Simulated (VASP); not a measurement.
Wanted: the native input for a VASP 6.6.1 run.

```yaml
Task: band structure
Functional: PBE
Potentials_or_basis: VASP PAW PBE potentials, release 64 (Ga_d, Sb)
Cutoff: 520 eV
k_mesh: 8 × 6 × 4
Occupations: gaussian, width 0.1 eV
Spin: no spin polarisation
Further_INCAR_settings: ALGO = Fast; EDIFF = 1e-07
```

The system is Ga3Sb.

```xyz
8
Lattice="4.0666 0.0000 0.0000 -0.2914 5.0603 0.0000 -0.2450 -0.1487 8.6166" Properties=species:S:1:pos:R:3 pbc="T T T"
Ga   -0.1246    2.5442    2.1898
Ga   -0.2381    2.4783    6.4890
Ga    1.8856    2.4563    0.0579
Ga    1.7683    2.3847    4.3582
Ga   -0.2661    4.6128    0.0223
Ga   -0.3868    4.5510    4.3341
Sb    1.9973    0.2524    2.1782
Sb    1.8812    0.1930    6.4906
```

The cell was built by a generator and needn't be a form met in nature.

These files were run (other wordings do the same):

POSCAR

```
Ga3Sb
1.0
    4.0665790000      0.0000000000      0.0000000000
   -0.2914360000      5.0602630000      0.0000000000
   -0.2450110000     -0.1486870000      8.6166280000
Ga Sb
6 2
Direct
    0.0212400000      0.5102420000      0.2541380000
    0.0235190000      0.5118890000      0.7530760000
    0.4988770000      0.4855990000      0.0067220000
    0.5001400000      0.4861140000      0.5057890000
    0.0000490000      0.9116550000      0.0025900000
    0.0007100000      0.9141410000      0.5029940000
    0.5104840000      0.0573090000      0.2527900000
    0.5123140000      0.0602690000      0.7532670000
```

INCAR.step1

```
SYSTEM = Ga3Sb
  PREC = Accurate
  ENCUT = 520
  EDIFF = 1E-7
  ISMEAR = 0
  SIGMA = 0.1
  LREAL = .False.
  LASPH = .True.
  NELM = 60
  ALGO = Fast
  ISIF = 2
  LWAVE = .False.
  LCHARG = .True.
  GGA = PE
  KPAR = 4
```

KPOINTS.step1

```
Automatic mesh
0
Gamma
  8 6 4
  0 0 0
```

INCAR.step2

```
SYSTEM = Ga3Sb
  PREC = Accurate
  ENCUT = 520
  EDIFF = 1E-7
  ISMEAR = 0
  SIGMA = 0.05
  LREAL = .False.
  LASPH = .True.
  NELM = 60
  ALGO = Fast
  ISIF = 2
  LWAVE = .False.
  LCHARG = .False.
  GGA = PE
  KPAR = 4
  ICHARG = 11
```

KPOINTS.step2

```
path XGY,LGZ,NGM,RG
15
line-mode
reciprocal
 0.0000000000  0.0000000000 -0.5000000000  X
 0.0000000000  0.0000000000  0.0000000000  G

 0.0000000000  0.0000000000  0.0000000000  G
 0.0000000000  0.5000000000  0.0000000000  Y

 0.0000000000  0.5000000000 -0.5000000000  L
 0.0000000000  0.0000000000  0.0000000000  G

 0.0000000000  0.0000000000  0.0000000000  G
 0.5000000000 -0.5000000000  0.0000000000  Z

 0.5000000000 -0.5000000000 -0.5000000000  N
 0.0000000000  0.0000000000  0.0000000000  G

 0.0000000000  0.0000000000  0.0000000000  G
 0.5000000000  0.0000000000  0.0000000000  M

 0.5000000000  0.0000000000 -0.5000000000  R
 0.0000000000  0.0000000000  0.0000000000  G
```

Potentials or basis: VASP PAW PBE potentials, release 64 (Ga_d, Sb).

Run with:

```sh
$ cat potpaw_PBE.64/Ga_d/POTCAR potpaw_PBE.64/Sb/POTCAR > POTCAR
$ cp INCAR.step1 INCAR
$ cp KPOINTS.step1 KPOINTS
$ mpirun -np 4 vasp_std > vasp.out
$ cp INCAR.step2 INCAR
$ cp KPOINTS.step2 KPOINTS
$ mpirun -np 4 vasp_std > vasp.out
```

It gave:

```yaml
Band_gap_along_the_path: none (metal or under the smearing width)
```

Caveat: the log is that of the step along the path at fixed density, whose energy, stress, charges and moments have no meaning; spin-orbit coupling is left out, which moves the levels of the heavy elements.

Run time: 9 min on 4 MPI ranks on Intel(R) Xeon(R) Platinum 8488C (Sapphire Rapids), on a shared host, peak memory 0.74 GiB a rank.
